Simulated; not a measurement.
input.yaml

```yaml
crystal:
  lattice:
    - [2.6940739632, 0.0, 0.0]
    - [-1.3470369816, 2.3331364918, 0.0]
    - [0.0, 0.0, 4.3994227819]
  atoms:
    - { symbol: V, position: [0.3333333333, 0.6666666667, 0.25] }
    - { symbol: V, position: [0.6666666667, 0.3333333333, 0.75] }
hamiltonian:
  xc: pbe
  pseudopotentials:
    kind: paw
    paw:
      V: "pseudopotentials/V.paw"
basis:
  ecutwfc: 420
  fft_grid_basis: typed
kpoints:
  mp_grid: { grid: [13, 13, 7], shift: [0, 0, 0] }
magnetization:
  spin_polarized: false
scf:
  occupations: { method: fermi_dirac, width: 0.1 }
relax:
  max_steps: 60
  f_tol: 0.01
  cell: {}
```

Output

```
Engine: dft, x86_64-unknown-linux-gnu
Pseudopotentials: kind: paw
Pseudopotential: V, paw, valence charge 13, recommended cutoff 420 eV (normal) 
Functional definition: PBE
  parameter kappa = 0.804
  parameter beta = 0.06672455060314922
  exchange = pbe_x(kappa = kappa, mu = beta*pi^2/3)
  correlation = pbe_c(beta = beta)
Crystal: 2 atoms, lattice volume = 27.653 Å³
Basis set: ecut = 420 eV, 549 PW (Γ), exchange–correlation on 40×40×60 points (8 copies of the dense FFT grid, shifted against one another)
Bands: 17, of which v1, the nominal top of the filled ones, is band 13 counted from 1 (12 counted from 0)
Symmetry: 24 space group operations
Space group: P63/mmc (ITA 194), of the structure as read, at distance tolerance 3.0e-5 Å
k-points: 84 of 1183
Non-local potential: V, projectors of the file, l = 0: 3, l = 1: 2, l = 2: 3, l = 3: 1
PAW form: soft (Blöchl's): semilocal exchange-correlation on the pseudo side does not see the compensation charge
PAW one-centre angular grid: V, 590 points (default); XC on 64 Gauss nodes
Initial density: superposition of atomic densities (neutral atoms: chi_scale 0, normalization atom), corrected by the library's trained network
Initial wavefunctions: pseudopotential atomic-orbital guess
Functional: x = pbe(κ = 0.804, μ = 0.2195149727645171), c = pbe(β = 0.06672455060314922)
SCF iter   1: F=—  HF=-5824.312859 eV  |F-HF|=—  |Δ(HF+E_count)|=         —  Δρ=6.63e-3  dr2=8.07e-3  ethr=1.77e-3  ⟨swp⟩=3.8  Hψ=5216  notcnv=0
SCF iter   2: F=—  HF=-5824.310926 eV  |F-HF|=—  |Δ(HF+E_count)|=   1.93e-3  Δρ=2.83e-3  dr2=1.61e-3  ethr=3.10e-5  ⟨swp⟩=1.0  Hψ=2103  notcnv=0
SCF iter   3: F=—  HF=-5824.310537 eV  |F-HF|=—  |Δ(HF+E_count)|=   3.88e-4  Δρ=3.67e-4  dr2=1.41e-5  ethr=6.17e-6  ⟨swp⟩=2.0  Hψ=1847  notcnv=0
SCF iter   4: F=—  HF=-5824.310469 eV  |F-HF|=—  |Δ(HF+E_count)|=   6.84e-5  Δρ=6.15e-5  dr2=4.59e-7  ethr=5.43e-8  ⟨swp⟩=2.2  Hψ=2389  notcnv=0
SCF iter   5: F=—  HF=-5824.310469 eV  |F-HF|=—  |Δ(HF+E_count)|=   5.00e-8  Δρ=2.75e-5  dr2=1.34e-7  ethr=1.77e-9  ⟨swp⟩=2.0  Hψ=2571  notcnv=0
SCF iter   6: F=-5824.310469 eV  HF=-5824.310469 eV  |F-HF|=3.07e-10  |Δ(HF+E_count)|=   7.88e-9  Δρ=4.90e-6  dr2=3.81e-9  ethr=3.85e-10  ⟨swp⟩=3.1  Hψ=4070  notcnv=0
SCF 1 converged in 6 iterations: F = -5824.310469 eV  dr2 = 3.81e-9
relax step   1: F+E_penalty+E_count = -5824.31046898 eV  Δ(F+E_penalty+E_count) = +0.000e0 eV  max|allowed force component| = 3.516e-16 eV/Å  Δτ_max = 0.0000 Å  P = +0.907 GPa  Ω = 27.653 Å³  (6 SCF iters, dr2 threshold 1.00e-7 eV, accepted)
Crystal: 2 atoms, lattice volume = 27.817 Å³
...
iter 4 did not close the SCF: its close was put off for the readings that it lacked (scf_convergence_deferred on its scf_iter line)
SCF iter   4: F=-5824.373155 eV  HF=-5824.373155 eV  |F-HF|=9.09e-13  |Δ(HF+E_count)|=  3.00e-11  Δρ=6.13e-8  dr2=3.58e-13  ethr=1.00e-12  ⟨swp⟩=1.0  Hψ=1428  notcnv=0
iter 5 did not close the SCF: its close was put off for the readings that it lacked (scf_convergence_deferred on its scf_iter line)
SCF iter   5: F=-5824.373155 eV  HF=-5824.373155 eV  |F-HF|=1.82e-12  |Δ(HF+E_count)|=  9.09e-13  Δρ=5.10e-8  dr2=3.01e-13  ethr=1.00e-12  ⟨swp⟩=1.0  Hψ=1428  notcnv=0
iter 6 did not close the SCF: its close was put off for the readings that it lacked (scf_convergence_deferred on its scf_iter line)
SCF iter   6: F=-5824.373155 eV  HF=-5824.373155 eV  |F-HF|=2.73e-12  |Δ(HF+E_count)|=  9.09e-13  Δρ=3.17e-8  dr2=1.13e-13  ethr=1.00e-12  ⟨swp⟩=1.0  Hψ=1428  notcnv=0
iter 7 did not close the SCF: its close was put off for the readings that it lacked (scf_convergence_deferred on its scf_iter line)
SCF iter   7: F=-5824.373155 eV  HF=-5824.373155 eV  |F-HF|=0.00e0  |Δ(HF+E_count)|=    0.00e0  Δρ=1.28e-8  dr2=1.72e-14  ethr=1.00e-12  ⟨swp⟩=1.0  Hψ=1428  notcnv=0
SCF iter   8: F=-5824.373155 eV  HF=-5824.373155 eV  |F-HF|=9.09e-13  |Δ(HF+E_count)|=    0.00e0  Δρ=3.04e-9  dr2=9.63e-16  ethr=1.00e-12  ⟨swp⟩=2.0  Hψ=3585  notcnv=0
SCF 9 converged in 8 iterations: F = -5824.373155 eV  dr2 = 9.63e-16
relax step   9: F+E_penalty+E_count = -5824.37315479 eV  Δ(F+E_penalty+E_count) = -4.434e-6 eV  max|allowed force component| = 3.238e-17 eV/Å  Δτ_max = 0.0000 Å  P = +0.009 GPa  Ω = 27.729 Å³  stress off target by 1.82e-2 GPa  SCF on the basis re-selected at this cell (its energy is not comparable with the rows above)  (8 SCF iters)
basis re-selected at this cell: Δ(F+E_penalty+E_count) = -4.434e-6 eV, ΔP = +0.000 GPa vs the last step (what re-selecting the basis moved, of the pressure what is left beyond the Pulay correction that the steps carried, after the strain that the cell walked since its last selection, with what the two solves' SCF thresholds leave and, on support functions, any second-order correction that the steps lacked; it is no measure of the basis error at this ecutwfc). This SCF's stress stands 1.82e-2 GPa from its target on what of the cell is left free (relax.cell.stress_tol is 5.00e-2 GPa) and its largest allowed force component is 3.24e-17 eV/Å (relax.f_tol is 1.00e-2 eV/Å): within both
SCF converged after 8 iterations
Free energy (F): -5824.373155 eV
Harris-Foulkes:  -5824.373155 eV  (|F-HF|=9.09e-13)
Internal energy: -5824.257096 eV  (E = F + TS)
E sigma→0 (E₀):  -5824.315125 eV
Entropy (-TS):   -0.116059 eV (-58.029 meV/atom)
Fermi energy:    16.336742 eV
--- Per-component energies (eV) ---
  E_band       = -301.508072
  E_kinetic    = 672.035029
  E_local      = -1838.543384  (includes V_loc(G=0)·N_el)
  E_nonlocal   = -90.551350
  E_hartree    = 840.690594
  E_xc         = -260.526343
  E_vxc        = -330.247282  (∫ρ·V_xc dr)
  E_paw        = -2225.533991  (= ΣΔE_a)
  E_vpaw       = -395.582803  (= ΣTr[D̂ρ^β])
  E_aug_tail   = 0.000528  (compensation charges beyond the density's cutoff)
  E_ewald      = -2921.828179
  E_smearing   = -0.116059  (= −TS)
  E_closure    = -0.000000  (closes the sum)
  Σ components = -5824.373155   (vs F -5824.373155, Δ=0.00e0)
--- Forces (eV/Å), atoms counted from 1 ---
  atom   1  V      0.00000000     0.00000000     0.00000000
  atom   2  V     -0.00000000    -0.00000000     0.00000000
  max |Σ_I F_I| component: 9.25e-18 eV/Å
--- Stress (GPa, compression-positive) ---
        0.004075       0.000000      -0.000000
        0.000000       0.004075       0.000000
       -0.000000       0.000000       0.018157
  P = ⅓ Tr σ = 0.0088 GPa (0.088 kbar)
--- Relaxed structure (7 steps of the walk, 6 accepted, 2 SCFs on fresh bases) ---
  F+E_penalty+E_count = -5824.37315479 eV   max|allowed force component| = 3.238e-17 eV/Å   (the final SCF, on the basis selected at the relaxed cell)
  cell:  # Å, volume = 27.7289 Å³
    - [2.6139871846940674, -1.286854592783792e-34, -1.7644413470066584e-18]
    - [-1.3069935923470337, 2.263779307112028, 8.822206735033288e-19]
    - [-2.8813327196615536e-18, -5.603822800041867e-34, 4.685920918746239]
  atoms:
    - { symbol: V, position: [0.3333333333333333, 0.6666666666666666, 0.25] }
    - { symbol: V, position: [0.6666666666666666, 0.3333333333333333, 0.75] }
```

The PBE relaxation behind this (2 atoms in its input) needed 26 s (wall time) on one thread (processor not recorded). The program was a development build.
